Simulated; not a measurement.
# LiCl: the cell at several levels of theory

One table from this session's results is given with a row withheld; the runs are named, their logs left out.

Code: an electronic-structure code. PAW datasets, plane waves, zero pressure. All values are calculated for a non-magnetic cell, which may be hypothetical.

### The system as given

The sheet's in-plane cell has a = 3.429 Å, b = 3.429 Å (γ = 120.0°), and its outermost atoms lie 0.40 Å apart along the normal. Near Li stand 3 Cl at 2.02 Å; near Cl stand 3 Li at 2.02 Å.

Coordinates:

```
CELL_PARAMETERS angstrom
3.42853 0.00000 0.00000
-1.71427 2.96920 0.00000
0.00000 0.00000 16.00000
ATOMIC_POSITIONS crystal
Li 0.33333 0.66667 0.50000
Cl 0.66667 0.33333 0.52500
```
Two periodic directions, a and b.

The first run:

Input file input.yaml:

```yaml
crystal:
  lattice:
    - [3.4285346793, 0.0, 0.0]
    - [-1.7142673396, 2.96919813, 0.0]
    - [0.0, 0.0, 16.0]
  atoms:
    - { symbol: Li, position: [0.3333333333, 0.6666666667, 0.5] }
    - { symbol: Cl, position: [0.6666666667, 0.3333333333, 0.525] }
  periodic: [true, true, false]
kpoints:
  mp_grid: { grid: [12, 12, 1] }
hamiltonian:
  xc: pbe
scf:
  occupations: { method: fermi_dirac, width: 0.02 }
relax:
  f_tol: 0.005
  cell: {}
```

Among the steps run: PBE: cell and atoms; Relaxing with r2SCAN; Relaxation with PBEsol; Relaxing with LDA; Relaxing with HSE06.

One of the session's tables, all rows but one given; the rest of the session is left out.

It belongs to the step «The cells side by side». 

```
 level  a (Å)  area (Å²/atom)
   PBE  3.957           6.781
r2SCAN  3.947           6.747
PBEsol      ?               ?
   LDA  3.859           6.449
 HSE06  3.947           6.747
```

Estimate the missing values for PBEsol.

The run gave: a (Å): 3.932; area (Å²/atom): 6.694. In the column «a (Å)» it lies between LDA (3.859) and r2SCAN (3.947).

In words: From the start to the first minimum the area moved by +33.2 %. The area runs from LDA (least) to PBE (most), a spread of 5.2 %, or 2.5 % in length if all axes shared it alike. The meshes differ: PBE 12×12×1, r2SCAN 6×6×1, PBEsol 6×6×1, LDA 6×6×1, HSE06 6×6×1.

Limits of these values: Warnings in the runs' records: band table not solved further, structure snapped to symmetry, slab cell height set.

Wall-clock times with 2 atoms in the input: LDA relaxation, 11 s; r2SCAN relaxation, 12 s; PBEsol relaxation, 13 s; PBE relaxation, 13 s; HSE06 relaxation, 25 s. They ran on one NVIDIA H100 GPU, with 2 threads of AMD EPYC 7R13 (Zen 3). This isn't a like-for-like benchmark. The hosts were shared with other jobs. The program was a development build.
